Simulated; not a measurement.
Lattice dynamics at Γ of K2PtBr6 (vacancy-ordered double perovskite)

Perturbation theory with PBEsol on the PBEsol cell, ground state and force constants on a 4×4×4 mesh. The values are computed, spin-unpolarised, and not measurements.

The symmetry is Fm-3m (No. 225, cubic); conventional cell a = 10.249 Å, 29.91 Å³ an atom. K has 12 Br at 3.62 Å; Pt has 6 Br at 2.47 Å; Br has 1 Pt at 2.47 Å and 4 K at 3.62 Å.

```
CELL_PARAMETERS angstrom
0.00000 5.12453 5.12453
5.12453 0.00000 5.12453
5.12453 5.12453 0.00000
ATOMIC_POSITIONS crystal
K 0.25000 0.25000 0.25000
K 0.75000 0.75000 0.75000
Pt 0.00000 0.00000 0.00000
Br 0.24079 0.75921 0.75921
Br 0.24079 0.75921 0.24079
Br 0.75921 0.24079 0.75921
Br 0.75921 0.24079 0.24079
Br 0.75921 0.75921 0.24079
Br 0.24079 0.24079 0.75921
```

Optical modes without the longitudinal term (negative means imaginary):
```json
{"ω (cm⁻¹)": "-27", "degeneracy": "3", "IR intensity, summed over the level ((D/Å)²/amu)": "0.00"}
{"ω (cm⁻¹)": "53", "degeneracy": "3", "IR intensity, summed over the level ((D/Å)²/amu)": "6.75"}
{"ω (cm⁻¹)": "57", "degeneracy": "3", "IR intensity, summed over the level ((D/Å)²/amu)": "0.00"}
{"ω (cm⁻¹)": "77", "degeneracy": "3", "IR intensity, summed over the level ((D/Å)²/amu)": "0.00"}
{"ω (cm⁻¹)": "95", "degeneracy": "3", "IR intensity, summed over the level ((D/Å)²/amu)": "0.00"}
{"ω (cm⁻¹)": "112", "degeneracy": "3", "IR intensity, summed over the level ((D/Å)²/amu)": "0.16"}
{"ω (cm⁻¹)": "190", "degeneracy": "2", "IR intensity, summed over the level ((D/Å)²/amu)": "0.00"}
{"ω (cm⁻¹)": "212", "degeneracy": "1", "IR intensity, summed over the level ((D/Å)²/amu)": "0.00"}
{"ω (cm⁻¹)": "239", "degeneracy": "3", "IR intensity, summed over the level ((D/Å)²/amu)": "2.91"}
```

One optical level at Γ is imaginary (27i cm⁻¹, printed negative), so this structure is unstable at this level. Of the real levels 3 are infrared active, the strongest at 53 cm⁻¹.

ε∞: 4.37 in all directions. Born charges, averaged over directions: K +1.29, Pt +0.83, Br -0.57 e.

Wall times: PBE band structure (9 atoms), 31 s; PBEsol relaxation (9 atoms), 56 s; PBE relaxation (9 atoms), 61 s; PBEsol phonon run, 7.8 min. They ran on 4 threads of Intel Xeon at 2.5 GHz (Skylake/Cascade Lake). Launch command: `dft run input.yaml --threads 4 --pin off --max-ram 7372MiB --backend cpu --events-out ev --progress --plain --runs-dir out`. The times give a sense of scale, and aren't a controlled comparison. The hosts were shared, so the times are rough. The program was a development build.
